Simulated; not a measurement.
## LiSn: from a trial structure to a relaxed crystal

Method: DFT PBE, scalar-relativistic, plane waves, PAW. Cutoff 420 eV, Γ-centred k mesh, Gaussian smearing, no spin polarisation in the final step.

LiSn was placed on the zinc blende structure type (F-43m, No. 216), with Li in place of Zn, Sn in place of S, at a guessed volume.

```
CELL_PARAMETERS angstrom
0.00000 2.80996 2.80996
2.80996 0.00000 2.80996
2.80996 2.80996 0.00000
ATOMIC_POSITIONS crystal
Li 0.00000 0.00000 0.00000
Sn 0.75000 0.75000 0.75000
```

Cell and atoms relax at zero pressure; the relaxation can't lower the symmetry of the start. After a coarse first stage the cell is made exact in the group found at 0.06 Å.

Energies over the elements count from the elements' standard structures at the same level, with no empirical corrections.

Q: Describe the relaxed structure.

A: It keeps F-43m (No. 216). The result has the zinc blende structure. Conventional cell: a = 6.204 Å. Li is coordinated by 4 Sn at 2.69 Å; Sn has 4 Li at 2.69 Å.

Space group F-43m (No. 216). a = 6.204 Å, b = 6.204 Å, c = 6.204 Å, α = 90.00°, β = 90.00°, γ = 90.00°
```json
{"atom": "Li", "site": "4a", "symmetry": "-43m", "x": "0.0000", "y": "0.0000", "z": "0.0000"}
{"atom": "Sn", "site": "4c", "symmetry": "-43m", "x": "0.2500", "y": "0.2500", "z": "0.2500"}
```

Q: What are its volume, energy, density and gap?

A: The volume per atom is 29.85 Å³ and the density is 3.49 g/cm³. The energy over the elements is 0.50 eV/atom and the gap on the 16×16×16 mesh is 0 eV (a metal).

The final run used a 16×16×16 mesh on its 2-atom cell and 0.10 eV smearing. For metals, differences of a few meV/atom aren't resolved. Symmetry constrained the relaxation, so the result can be a saddle point.

Cost: 3 runs of about 0.49 core-minutes in all, on Intel Xeon Platinum 8581C (Emerald Rapids) (shared hosts).